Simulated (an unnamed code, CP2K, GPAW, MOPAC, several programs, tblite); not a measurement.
Al2InN3 (ordering on zincblende) from semi-empirical methods to plane-wave DFT

Al2InN3, ordered on the zincblende lattice (P3m1) with 6 atoms a cell, relaxed with r2SCAN in the unnamed code, was computed with several methods. It is trigonal, P3m1 (No. 156); a = 3.227 Å, c = 8.024 Å in the conventional setting, 12.06 Å³ an atom. Al has 4 N at 1.85–1.96 Å; Al has 4 N at 1.89–1.95 Å; In has 4 N at 2.08–2.18 Å; N has 4 Al at 1.89–1.96 Å; N has 3 Al at 1.95 Å and 1 In at 2.18 Å; N has 1 Al at 1.85 Å and 3 In at 2.08 Å. The structure was generated, not taken from experiment, and needn't be the ground state; spin polarisation is off.

```xyz
6
Lattice="3.2267 0.0000 0.0000 -1.6133 2.7944 0.0000 0.0000 0.0000 8.0239" Properties=species:S:1:pos:R:3 pbc="T T T"
Al    0.0000    0.0000   -0.0810
Al    1.6133    0.9315    5.4550
In    0.0000    1.8629    2.7000
N     1.6133    0.9315    7.3414
N     0.0000    1.8629    4.8770
N     0.0000    0.0000    1.7732
```

Gaps and times are for a single point on this cell; volume and bulk modulus come from each method's own relaxation or energy curve at fixed shape, which is too stiff where a cell has free coordinates or axes. Times are rough, from shared hosts (Arm Neoverse V2), and each method has its own mesh and cell size. A double dagger marks a value from a curve with shape and coordinates held. A star marks a curve whose lowest point is an end point. PM6 (MOPAC), PM7 (MOPAC), GFN2-xTB (tblite) treat a cluster of cells at its zone centre, which samples few k points: where these miss a band edge, the gap comes out too large for that reason alone. Gaps from k meshes are read at a limited set of points (mesh, symmetry points, PBE's band edges), so each method's own least gap may be somewhat smaller. xTB and the PM methods were fitted mostly to molecules, and can miss a solid's gap by electronvolts. Minimal bases can be far off for gaps. GLLB-SC's gap includes the derivative discontinuity. d marks a direct gap, i an indirect one (no mark: not told apart), a dash a value that wasn't computed or didn't pass its checks.

```csv
method,kind,gap (eV),own volume (Å³/atom),bulk modulus (GPa),atoms computed,processor time
"light PBE (260 eV, its own mesh)",light plane-wave,1.13 i,–,–,6,1.8 s
PM7 (MOPAC),semi-empirical,9.08,13.25*‡,–,54,–
PM6 (MOPAC),semi-empirical,8.95,–,–,54,–
GFN2-xTB (tblite),tight binding,1.70,10.99‡,159‡,54,–
PBE,semilocal,1.20 d,12.36,166‡,6,11 s
PBE/SZV (CP2K),small basis,1.39 d,13.08‡,149‡,6,–
GLLB-SC (GPAW),model potential,2.01,–,–,6,–
r2SCAN,semilocal,1.59 d,12.06,185‡,6,26 s
PBE/DZVP (CP2K),small basis,1.25 d,12.43‡,164‡,6,–
```

Against r2SCAN (1.59 eV) the nearest gap at the points sampled is that of GFN2-xTB (tblite) (+0.10 eV) and the farthest that of PM7 (MOPAC) (+7.48 eV). r2SCAN is only a yardstick of convenience: semilocal gaps usually lie below measured ones, which GLLB-SC and hybrids aim to mend.

Volumes against r2SCAN's: PBE +2.5 %.

Runs without a result: GFN1-xTB (tblite) (single point).

Spin-orbit coupling is left out.
